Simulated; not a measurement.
The calculation used DFT PBE, scalar-relativistic, plane waves, PAW, and for the lanthanide a 4f-in-core norm-conserving potential. Settings: cutoff 690 eV, Γ-centred meshes spaced at most about 0.3 Å⁻¹, and about 0.25 Å⁻¹ or finer for metals (2π included), Gaussian smearing. No spin polarisation in the final relaxations.

These are static total energies at zero pressure.

Compare these two cells of SmGaTe₃, each relaxed at this level.

A.

Space group Pm-3m (No. 221). a = 5.987 Å, b = 5.987 Å, c = 5.987 Å, α = 90.00°, β = 90.00°, γ = 90.00°
```csv
atom,site,symmetry,x,y,z
Sm,1b,m-3m,0.5000,0.5000,0.5000
Ga,1a,m-3m,0.0000,0.0000,0.0000
Te,3c,4/mm.m,0.5000,0.5000,0.0000
```

B.

Space group Pm-3m (No. 221). a = 5.373 Å, b = 5.373 Å, c = 5.373 Å, α = 90.00°, β = 90.00°, γ = 90.00°
```
atom  site  symmetry       x       y       z
  Sm    1a      m-3m  0.0000  0.0000  0.0000
  Ga    1b      m-3m  0.5000  0.5000  0.5000
  Te    3c    4/mm.m  0.0000  0.5000  0.5000
```

Question: Which is lower in energy, and by how much?

Answer: B is lower, by 27 meV/atom. A has space group Pm-3m (No. 221), 42.9 Å³/atom and no gap on its mesh; B has the cubic perovskite type, space group Pm-3m (No. 221), 31.0 Å³/atom and no gap. Counting Te atoms around Ga and Sm (those within 1.25 times the shortest such distance or 1.15 times the sum of covalent radii, 1.27 where that leaves under three; the shortest distance is added where it exceeds 1.18 times the sum of covalent radii), A has Sm 6, Ga 12 from 4.2 Å and B has Sm 12, Ga 6. The denser one is the lower, and pressure would at first widen the difference. In A, Sm has 6 Te at 2.99 Å; Ga is surrounded by 12 Te at 4.23 Å (long against covalent radii, as for large ions); Te is surrounded by 2 Sm at 2.99 Å, 4 Ga at 4.23 Å and 8 Te at 4.23 Å. In B, Sm is surrounded by 12 Te at 3.80 Å; around Ga lie 6 Te at 2.69 Å; Te is surrounded by 2 Ga at 2.69 Å, 4 Sm at 3.80 Å and 8 Te at 3.80 Å. Both come from invented guesses.

Spin–orbit coupling, which can matter for Te, is left out. Ga stands nearly free of neighbours here, and without spin polarisation the energy of such atoms comes out too high. Cells relaxed within their symmetry can be saddle points.

The lanthanide is trivalent by construction, without f bands, f moments or other valences.

Two of the runs behind this (PBE cell relaxation; inputs of 5 atoms) took 3.5 min of wall time each, on one thread of Intel Xeon at 2.5 GHz (Skylake/Cascade Lake). Launch command: `dft run input.yaml --threads 1 --pin off --max-ram 2560MiB --backend cpu --events-out ev --progress --plain --runs-dir out`. The hosts were shared with other jobs. The program was a development build.
